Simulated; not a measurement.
# Thickness series of a Al/LiH/Al junction, part 2 of 3

Wanted: T(E), the conductance and its decay constant for Al/LiH/Al. Both electrodes are Al fcc(111); the barrier is LiH rock salt(111) (Li and H faces). In the first transport cell, after relaxation, the nearest pair of electrode and barrier is Al–Li at 2.77 Å, along the normal, at the lower face and Al–H at 2.44 Å, at a slant, too long for a bond, at the upper one. A gap without bonds adds to the barrier. All share a net of side 2.835 Å, which strains the lower electrode by -0.8 % and the barrier by +0.0 %, against typed lattice constants near PBE's. The first steps treat the bulk electrodes alone.

PBE DFT, plane waves, PAW files (the session's first sound run).

So far, transmission at the Fermi level (a spin, zone mean): step 4 (T(E) of the junction) 0.00385. Also channels of the lower lead: step 4 1.34.

## 5. Conductance on a fine mesh, atomic planes in the barrier 4, gap between the electrodes 7.9 Å

System of this step: Al/LiH/Al. The cell holds 20 atoms: 16 Al, 2 Li and 2 H. Its edges and angles: a = 2.835 Å, b = 2.835 Å, c = 54.690 Å, α = 90.0°, β = 90.0°, γ = 120.0°. Regions: left electrode, 8 atoms (8 Al); barrier, 4 atoms (2 Li and 2 H); right electrode, 8 atoms (8 Al). Vacuum lies along c.

The conductance needs T(E) within ten thermal energies of the Fermi level, on steps under 1.5 kT, and a finer mesh (30×30), since the current can rest on few wavevectors.

Input file input.yaml:

```yaml
crystal:
  lattice:
    - [2.835, 0.0, 0.0]
    - [-1.4175, 2.4551820197, 0.0]
    - [0.0, 0.0, 54.6898598216]
  atoms:
    - { symbol: Al, position: [0.66666667, 0.33333333, 0.1279944769] }
    - { symbol: Al, position: [0.0, 0.0, 0.1707112908] }
    - { symbol: Al, position: [0.33333333, 0.66666667, 0.2134281048] }
    - { symbol: Al, position: [0.66666667, 0.33333333, 0.2561449187] }
    - { symbol: Al, position: [0.0, 0.0, 0.2988617327] }
    - { symbol: Al, position: [0.33333333, 0.66666667, 0.3415785466] }
    - { symbol: Al, position: [0.66666667, 0.33333333, 0.3842953605] }
    - { symbol: Al, position: [0.0, 0.0, 0.4275929089] }
    - { symbol: Li, position: [0.0, 0.0, 0.4782166383] }
    - { symbol: H, position: [0.33333333, 0.66666667, 0.49645069] }
    - { symbol: Li, position: [0.66666667, 0.33333333, 0.5207430194] }
    - { symbol: H, position: [0.0, 0.0, 0.5390348305] }
    - { symbol: Al, position: [0.33333333, 0.66666667, 0.5720606589] }
    - { symbol: Al, position: [0.66666667, 0.33333333, 0.6157046395] }
    - { symbol: Al, position: [0.0, 0.0, 0.6584214534] }
    - { symbol: Al, position: [0.33333333, 0.66666667, 0.7011382673] }
    - { symbol: Al, position: [0.66666667, 0.33333333, 0.7438550813] }
    - { symbol: Al, position: [0.0, 0.0, 0.7865718952] }
    - { symbol: Al, position: [0.33333333, 0.66666667, 0.8292887092] }
    - { symbol: Al, position: [0.66666667, 0.33333333, 0.8720055231] }
kpoints:
  mp_grid: { grid: [12, 12, 1] }
scf:
  occupations: { method: fermi_dirac, width: 0.1 }
  max_iter: 150
hamiltonian:
  xc: pbe
output:
  transmission:
    kmesh: [30, 30]
    e_range: [-0.26, 0.27]
    de: 0.0375
    leads: [[3, 4], [16, 17]]
```

The run is started by

```sh
$ dft run input.yaml --threads 4 --pin off --max-ram 12288MiB --backend cpu --events-out ev --progress --plain --runs-dir out
```

The job ended after 48 s (4 threads of Arm Neoverse V2, shared host; peak memory 0.7 GiB).

This step gave:

```yaml
free_energy: -9040.9550 eV
fermi_energy: 4.864 eV
transmission_at_the_fermi_level_a_spin_zone_mean: 0.07415
channels_of_the_lower_lead: 1.314
channels_of_the_upper_lead: 1.301
potential_step_in_the_lower_lead: 14.2 meV
ballistic_conductance_of_the_lower_lead: 1.46e15 S/m²
potential_step_in_the_upper_lead: 11.5 meV
ballistic_conductance_of_the_upper_lead: 1.45e15 S/m²
junction_conductance: 8.37e13 S/m²
error_estimates_by_source_in_the_log_s_order: 0, 0, 1.7, 4.6, 5.4 %
resistance_area_product_beyond_the_leads: 0.01126 Ω um²
```

One spin. Transmission, zone mean against energy, zero at the Fermi level:

```tsv
energy (eV)	transmission, zone mean
-0.260	0.0658
-0.223	0.0669
-0.185	0.0686
-0.147	0.0696
-0.110	0.0706
-0.072	0.0719
-0.035	0.0737
0.003	0.0741
0.040	0.0784
0.077	0.0790
0.115	0.0805
0.152	0.0806
0.190	0.0814
0.228	0.0949
0.265	0.0870
```

One spin. Table of open channels, zone mean by energy, zero at the Fermi level:

```tsv
energy (eV)	lower lead	upper lead
-0.260	1.27	1.23
-0.223	1.26	1.27
-0.185	1.29	1.27
-0.147	1.27	1.29
-0.110	1.25	1.25
-0.072	1.27	1.27
-0.035	1.30	1.27
0.003	1.31	1.30
0.040	1.33	1.34
0.077	1.34	1.33
0.115	1.35	1.34
0.152	1.36	1.35
0.190	1.36	1.39
0.228	1.38	1.37
0.265	1.41	1.39
```

Transmission over k1 and k2. At 0.0025 eV from the Fermi level.

Ten even steps from '_' (0.000) to '@' (0.132), each cell a mean:
```
======--..::..======::....----++====--::::..__::__....::--==
==--==--==--==**++++**====----==------::....__________..::--
__..--====**##############****====--..__....____________..::
__..::==####%%%%%%%%%%%%%%%%%%####++==..__..________________
----==**##%%%%@@@@@@@@@@@@@@@@@@%%%%##==------::__________::
======**##%%@@@@@@@@@@@@@@@@@@@@@@@@%%##**======____________
__--++**##%%@@@@@@@@@@@@@@@@@@@@@@@@@@%%##**++++..__........
__..::**##%%@@@@@@@@@@@@@@@@@@@@@@@@@@@@%%%%##**....__::::::
--..--++##%%@@@@@@@@@@@@@@@@@@@@@@@@@@@@@@@@%%##**--..------
==----==##%%@@@@@@@@@@@@@@@@@@@@@@@@@@@@@@@@@@%%##++----====
====++==++##%%@@@@@@@@@@@@@@@@@@@@@@@@@@@@@@@@@@%%##==--++==
====----==**%%%%@@@@@@@@@@@@@@@@@@@@@@@@@@@@@@@@@@%%##==----
======--::--**%%%%@@@@@@@@@@@@@@@@@@@@@@@@@@@@@@@@%%##++--..
__--::--__::::####%%@@@@@@@@@@@@@@@@@@@@@@@@@@@@@@%%##**::..
__........__..++++##%%%%@@@@@@@@@@@@@@@@@@@@@@@@@@%%##**++::
--____________====++**##%%@@@@@@@@@@@@@@@@@@@@@@@@%%##**====
==::__________--====++**##%%@@@@@@@@@@@@@@@@@@@@@@%%##**++==
__________________..__..++**##%%%%%%%%%%%%%%%%%%%%%%##++::..
__..______________....__..--++++####%%########%%####++==--..
----::..__________..::::------======++++********++======--::
====--::..____..__..::::--====++----::..--====++..::::--====
======--______==--..____--==========--____::====..____--====
```
Columns: k1 (b1) from -0.5 to 0.467; rows upwards: k2 (b2) from -0.5 to 0.467.

G = 8.4e13 S/m² (1/G = 0.0120 Ω µm²). The largest error estimate is 5.4 %, from the leads' distance from neutrality. In the worse lead the potential repeats within 14 meV, which the program lets pass. By hand, Landauer's formula with T at one energy: G = (e²/h) ΣT / A = 3.874e-5 S × 0.148 / 6.960 Å² = 8.3e13 S/m², with T summed over both spins. The printed value averages T over the Fermi window and is 1.0 times this.

## 6. Conductance, atomic planes in the barrier 6, gap between the electrodes 10.22 Å

System of this step: Al/LiH/Al. The cell holds 22 atoms: 16 Al, 3 Li and 3 H. Cell: a = 2.835 Å, b = 2.835 Å, c = 57.008 Å, α = 90.0°, β = 90.0°, γ = 120.0°. Regions: left electrode, 8 atoms (8 Al); barrier, 6 atoms (3 Li and 3 H); right electrode, 8 atoms (8 Al). Vacuum lies along c.

Barrier layers are added or taken out in the middle, and the relaxed faces stay.

Input file input.yaml:

```yaml
crystal:
  lattice:
    - [2.835, 0.0, 0.0]
    - [-1.4175, 2.4551820197, 0.0]
    - [0.0, 0.0, 57.0082131121]
  atoms:
    - { symbol: Al, position: [0.66666667, 0.33333333, 0.1227893249] }
    - { symbol: Al, position: [0.0, 0.0, 0.1637689739] }
    - { symbol: Al, position: [0.33333333, 0.66666667, 0.204748623] }
    - { symbol: Al, position: [0.66666667, 0.33333333, 0.245728272] }
    - { symbol: Al, position: [0.0, 0.0, 0.2867079211] }
    - { symbol: Al, position: [0.33333333, 0.66666667, 0.3276875701] }
    - { symbol: Al, position: [0.66666667, 0.33333333, 0.3686672192] }
    - { symbol: Al, position: [0.0, 0.0, 0.4102039859] }
    - { symbol: Li, position: [0.0, 0.0, 0.4587689998] }
    - { symbol: H, position: [0.33333333, 0.66666667, 0.4762615272] }
    - { symbol: Li, position: [0.66666667, 0.33333333, 0.4995659604] }
    - { symbol: H, position: [0.0, 0.0, 0.5172986546] }
    - { symbol: Li, position: [0.33333333, 0.66666667, 0.5402900021] }
    - { symbol: H, position: [0.66666667, 0.33333333, 0.5577809034] }
    - { symbol: Al, position: [0.0, 0.0, 0.5894636703] }
    - { symbol: Al, position: [0.33333333, 0.66666667, 0.6313327808] }
    - { symbol: Al, position: [0.66666667, 0.33333333, 0.6723124299] }
    - { symbol: Al, position: [0.0, 0.0, 0.7132920789] }
    - { symbol: Al, position: [0.33333333, 0.66666667, 0.754271728] }
    - { symbol: Al, position: [0.66666667, 0.33333333, 0.795251377] }
    - { symbol: Al, position: [0.0, 0.0, 0.8362310261] }
    - { symbol: Al, position: [0.33333333, 0.66666667, 0.8772106751] }
kpoints:
  mp_grid: { grid: [12, 12, 1] }
scf:
  occupations: { method: fermi_dirac, width: 0.1 }
  max_iter: 150
hamiltonian:
  xc: pbe
output:
  transmission:
    kmesh: [30, 30]
    e_range: [-0.26, 0.27]
    de: 0.0375
    leads: [[3, 4], [18, 19]]
```

The job ended after 52 s (4 threads; peak memory 0.81 GiB; 3.1 min of CPU time).

Numbers from this step:

```yaml
free_energy: -9262.3095 eV
fermi_energy: 4.792 eV
transmission_at_the_fermi_level_a_spin_zone_mean: 0.01703
potential_step_in_the_lower_lead: 14.5 meV
potential_step_in_the_upper_lead: 11.6 meV
junction_conductance: 1.93e13 S/m²
error_estimates_by_source_in_the_log_s_order: 0, 0.2, 1.7, 5.9, 8.2 %
resistance_area_product_beyond_the_leads: 0.05118 Ω um²
```

One spin. Table of transmission, zone mean by energy, zero at the Fermi level:

```tsv
energy (eV)	transmission, zone mean
-0.260	0.0142
-0.223	0.0145
-0.185	0.0158
-0.147	0.0153
-0.110	0.0158
-0.072	0.0161
-0.035	0.0167
0.003	0.0170
0.040	0.0177
0.077	0.0202
0.115	0.0190
0.152	0.0193
0.190	0.0196
0.228	0.0226
0.265	0.0217
```

One spin. The open channels, zone mean by energy, zero at the Fermi level:

```tsv
energy (eV)	lower lead	upper lead
-0.260	1.27	1.23
-0.223	1.26	1.27
-0.185	1.29	1.27
-0.147	1.27	1.29
-0.110	1.25	1.23
-0.072	1.27	1.27
-0.035	1.30	1.27
0.003	1.31	1.30
0.040	1.33	1.34
0.077	1.34	1.33
0.115	1.35	1.34
0.152	1.36	1.35
0.190	1.36	1.39
0.228	1.38	1.37
0.265	1.41	1.39
```

Transmission over k1 and k2. At 0.0025 eV from the Fermi level.

Ten even steps from '0' (0.00 × 1e-2) to '9' (2.79 × 1e-2), each cell a mean:
```
997422133322246988642101002357
656554465554555755642100000135
115668787777878664212100000012
013588999888999896420000000000
223689999999999998743220000000
334678999999999999876433000000
024678999999999999998654001111
012678999999999999999876110333
614688999999999999999998641566
855589999999999999999999875478
997668999999999999999999986589
997458999999999999999999998556
677534789999999999999999998642
144402277899999999999999987622
022210145789999999999999987641
200000033468999999999999987643
310000013346899999999999998643
000000000002569999999999988621
020000000110257698888888887541
642100000124545665666556555654
875310000124688954223334133488
997500022001689987400133000579
```
Columns: k1 (b1) from -0.5 to 0.467; rows upwards: k2 (b2) from -0.5 to 0.467.

G = 1.9e13 S/m² (1/G = 0.0519 Ω µm²), 0.23 times the step before of this kind. The largest error estimate is 8.2 %, from the leads' distance from neutrality. In the worse lead the potential repeats within 14 meV, which the program lets pass, though it still puts 5.9 % of error on the junction's conductance through them.

## 7. Conductance on a fine mesh, 24 atoms

System of this step: Al/LiH/Al. The cell holds 24 atoms: 16 Al, 4 Li and 4 H. Its edges and angles: a = 2.835 Å, b = 2.835 Å, c = 59.327 Å, α = 90.0°, β = 90.0°, γ = 120.0°. Regions: left electrode, 8 atoms (8 Al); barrier, 8 atoms (4 Li and 4 H); right electrode, 8 atoms (8 Al). Vacuum lies along c.

Input file input.yaml:

```yaml
crystal:
  lattice:
    - [2.835, 0.0, 0.0]
    - [-1.4175, 2.4551820197, 0.0]
    - [0.0, 0.0, 59.3265664027]
  atoms:
    - { symbol: Al, position: [0.66666667, 0.33333333, 0.1179909849] }
    - { symbol: Al, position: [0.0, 0.0, 0.1573692383] }
    - { symbol: Al, position: [0.33333333, 0.66666667, 0.1967474917] }
    - { symbol: Al, position: [0.66666667, 0.33333333, 0.2361257451] }
    - { symbol: Al, position: [0.0, 0.0, 0.2755039986] }
    - { symbol: Al, position: [0.33333333, 0.66666667, 0.314882252] }
    - { symbol: Al, position: [0.66666667, 0.33333333, 0.3542605054] }
    - { symbol: Al, position: [0.0, 0.0, 0.3941741056] }
    - { symbol: Li, position: [0.0, 0.0, 0.4408413043] }
    - { symbol: H, position: [0.33333333, 0.66666667, 0.4576502617] }
    - { symbol: Li, position: [0.66666667, 0.33333333, 0.4800440083] }
    - { symbol: H, position: [0.0, 0.0, 0.4970837473] }
    - { symbol: Li, position: [0.33333333, 0.66666667, 0.5191322621] }
    - { symbol: H, position: [0.66666667, 0.33333333, 0.5361615742] }
    - { symbol: Li, position: [0.0, 0.0, 0.5582544698] }
    - { symbol: H, position: [0.33333333, 0.66666667, 0.5750618647] }
    - { symbol: Al, position: [0.66666667, 0.33333333, 0.6055065379] }
    - { symbol: Al, position: [0.0, 0.0, 0.6457394946] }
    - { symbol: Al, position: [0.33333333, 0.66666667, 0.685117748] }
    - { symbol: Al, position: [0.66666667, 0.33333333, 0.7244960014] }
    - { symbol: Al, position: [0.0, 0.0, 0.7638742549] }
    - { symbol: Al, position: [0.33333333, 0.66666667, 0.8032525083] }
    - { symbol: Al, position: [0.66666667, 0.33333333, 0.8426307617] }
    - { symbol: Al, position: [0.0, 0.0, 0.8820090151] }
kpoints:
  mp_grid: { grid: [12, 12, 1] }
scf:
  occupations: { method: fermi_dirac, width: 0.1 }
  max_iter: 150
hamiltonian:
  xc: pbe
output:
  transmission:
    kmesh: [30, 30]
    e_range: [-0.26, 0.27]
    de: 0.0375
    leads: [[3, 4], [20, 21]]
```

It took 55 s on 4 threads; peak memory 0.84 GiB.

G = 4.5e12 S/m² (1/G = 0.225 Ω µm²), 0.23 times the step before of this kind. The largest error estimate is 12 %, from the leads' distance from neutrality. In the worse lead the potential repeats within 15 meV, which the program lets pass, though it still puts 10 % of error on the junction's conductance through them.

## 8. Conductance, atomic planes in the barrier 10, gap between the electrodes 14.86 Å

System of this step: Al/LiH/Al. The cell holds 26 atoms: 16 Al, 5 Li and 5 H. Its edges and angles: a = 2.835 Å, b = 2.835 Å, c = 61.645 Å, α = 90.0°, β = 90.0°, γ = 120.0°. Regions: left electrode, 8 atoms (8 Al); barrier, 10 atoms (5 Li and 5 H); right electrode, 8 atoms (8 Al). Vacuum lies along c.

Input file input.yaml:

```yaml
crystal:
  lattice:
    - [2.835, 0.0, 0.0]
    - [-1.4175, 2.4551820197, 0.0]
    - [0.0, 0.0, 61.6449196932]
  atoms:
    - { symbol: Al, position: [0.66666667, 0.33333333, 0.1135535586] }
    - { symbol: Al, position: [0.0, 0.0, 0.1514508675] }
    - { symbol: Al, position: [0.33333333, 0.66666667, 0.1893481765] }
    - { symbol: Al, position: [0.66666667, 0.33333333, 0.2272454854] }
    - { symbol: Al, position: [0.0, 0.0, 0.2651427944] }
    - { symbol: Al, position: [0.33333333, 0.66666667, 0.3030401033] }
    - { symbol: Al, position: [0.66666667, 0.33333333, 0.3409374122] }
    - { symbol: Al, position: [0.0, 0.0, 0.3793499345] }
[... 14 atom lines left out ...]
    - { symbol: Al, position: [0.66666667, 0.33333333, 0.7727545146] }
    - { symbol: Al, position: [0.0, 0.0, 0.8106518235] }
    - { symbol: Al, position: [0.33333333, 0.66666667, 0.8485491325] }
    - { symbol: Al, position: [0.66666667, 0.33333333, 0.8864464414] }
kpoints:
  mp_grid: { grid: [12, 12, 1] }
scf:
  occupations: { method: fermi_dirac, width: 0.1 }
  max_iter: 150
hamiltonian:
  xc: pbe
output:
  transmission:
    kmesh: [30, 30]
    e_range: [-0.26, 0.27]
    de: 0.0375
    leads: [[3, 4], [22, 23]]
```

It took 59 s on 4 threads; peak memory 1 GiB.

One spin. The transmission, zone mean by energy, zero at the Fermi level:

```tsv
energy (eV)	transmission, zone mean
-0.260	7.7e-4
-0.223	6.8e-4
-0.185	9.8e-4
-0.147	7.5e-4
-0.110	8.2e-4
-0.072	8.4e-4
-0.035	9.0e-4
0.003	9.4e-4
0.040	9.8e-4
0.077	0.00168
0.115	0.00115
0.152	0.00121
0.190	0.00128
0.228	0.00149
0.265	0.00160
```

G = 1.1e12 S/m² (1/G = 0.928 Ω µm²), 0.24 times the step before of this kind. The largest error estimate is 18 %, from the leads' distance from neutrality. In the worse lead the potential repeats within 15 meV, which the program lets pass, though it still puts 16 % of error on the junction's conductance through them.

## 9. Conductance, atomic planes in the barrier 12, gap between the electrodes 17.17 Å

System of this step: Al/LiH/Al. The cell holds 28 atoms: 16 Al, 6 Li and 6 H. Cell: a = 2.835 Å, b = 2.835 Å, c = 63.963 Å, α = 90.0°, β = 90.0°, γ = 120.0°. Regions: left electrode, 8 atoms (8 Al); barrier, 12 atoms (6 Li and 6 H); right electrode, 8 atoms (8 Al). Vacuum lies along c.

Input file input.yaml:

```yaml
crystal:
  lattice:
    - [2.835, 0.0, 0.0]
    - [-1.4175, 2.4551820197, 0.0]
    - [0.0, 0.0, 63.9632729838]
  atoms:
    - { symbol: Al, position: [0.66666667, 0.33333333, 0.1094378019] }
    - { symbol: Al, position: [0.0, 0.0, 0.1459615203] }
    - { symbol: Al, position: [0.33333333, 0.66666667, 0.1824852386] }
    - { symbol: Al, position: [0.66666667, 0.33333333, 0.2190089569] }
    - { symbol: Al, position: [0.0, 0.0, 0.2555326753] }
    - { symbol: Al, position: [0.33333333, 0.66666667, 0.2920563936] }
    - { symbol: Al, position: [0.66666667, 0.33333333, 0.328580112] }
    - { symbol: Al, position: [0.0, 0.0, 0.3656003697] }
[... 16 atom lines left out ...]
    - { symbol: Al, position: [0.33333333, 0.66666667, 0.7809910431] }
    - { symbol: Al, position: [0.66666667, 0.33333333, 0.8175147614] }
    - { symbol: Al, position: [0.0, 0.0, 0.8540384797] }
    - { symbol: Al, position: [0.33333333, 0.66666667, 0.8905621981] }
kpoints:
  mp_grid: { grid: [12, 12, 1] }
scf:
  occupations: { method: fermi_dirac, width: 0.1 }
  max_iter: 150
hamiltonian:
  xc: pbe
output:
  transmission:
    kmesh: [30, 30]
    e_range: [-0.26, 0.27]
    de: 0.0375
    leads: [[3, 4], [24, 25]]
```

Wall time 67 s (4 threads); peak memory 0.97 GiB.

G = 2.8e11 S/m² (1/G = 3.59 Ω µm²), 0.26 times the step before of this kind. The largest error estimate is 24 %, from the leads' distance from neutrality. In the worse lead the potential repeats within 15 meV, which the program lets pass, though it still puts 14 % of error on the junction's conductance through them.

## 10. Comparing the runs

Times are for 4 threads of Arm Neoverse V2, shared host. The runs compared:

```tsv
no.	gap between the electrodes (Å)	junction conductance (S/m²)	resistance-area product beyond the leads (Ω um²)	time	memory (GiB)
1	7.9	8.37e13	0.01126	48 s	0.70
2	10.22	1.93e13	0.05118	52 s	0.81
3	12.54	4.45e12	0.2240	55 s	0.84
4	14.86	1.08e12	0.9277	59 s	1.0
5	17.17	2.79e11	3.587	67 s	0.97
```

The runs together. The transmission, zone mean by energy, zero at the Fermi level:

```tsv
energy (eV)	7.9	10.22	12.54	14.86	17.17
-0.260	0.0658	0.0142	0.00315	7.7e-4	2.0e-4
-0.223	0.0669	0.0145	0.00310	6.8e-4	1.6e-4
-0.185	0.0686	0.0158	0.00407	9.8e-4	2.2e-4
-0.147	0.0696	0.0153	0.00333	7.5e-4	1.8e-4
-0.110	0.0706	0.0158	0.00353	8.2e-4	2.0e-4
-0.072	0.0719	0.0161	0.00360	8.4e-4	2.1e-4
-0.035	0.0737	0.0167	0.00379	9.0e-4	2.3e-4
0.003	0.0741	0.0170	0.00391	9.4e-4	2.4e-4
0.040	0.0784	0.0177	0.00407	9.8e-4	2.6e-4
0.077	0.0790	0.0202	0.00704	0.00168	4.0e-4
0.115	0.0805	0.0190	0.00453	0.00115	3.1e-4
0.152	0.0806	0.0193	0.00468	0.00121	3.4e-4
0.190	0.0814	0.0196	0.00484	0.00128	3.7e-4
0.228	0.0949	0.0226	0.00551	0.00149	4.5e-4
0.265	0.0870	0.0217	0.00564	0.00160	5.1e-4
```

## 11. Decay with thickness

This step: Fit of the logarithm of the conductance against the barrier's thickness, from PBE DFT, plane waves, PAW files.

No new run: the logarithm is fitted against the thickness.

Numbers from this step:

| Quantity | Value |
| --- | --- |
| decay constant of the conductance | 0.62 Å⁻¹ |
| r.m.s. misfit of ln G | 0.03 |

From the end points alone, β = ln(8.37e+13 / 2.79e+11) / 9.27 Å = 5.70 / 9.27 Å = 0.62 Å⁻¹.

(Part 2 of 3 ends here.)

[Logs are printed without paths, hosts, clocks, repeated set-up lines and the standing remarks that a program may print on its own settings, such as how far it seeks lower states.]

[Hosts, paths, dates, database ids (printed as entryN), source tags and the programs' standing remarks are cut or masked in the printed files.]
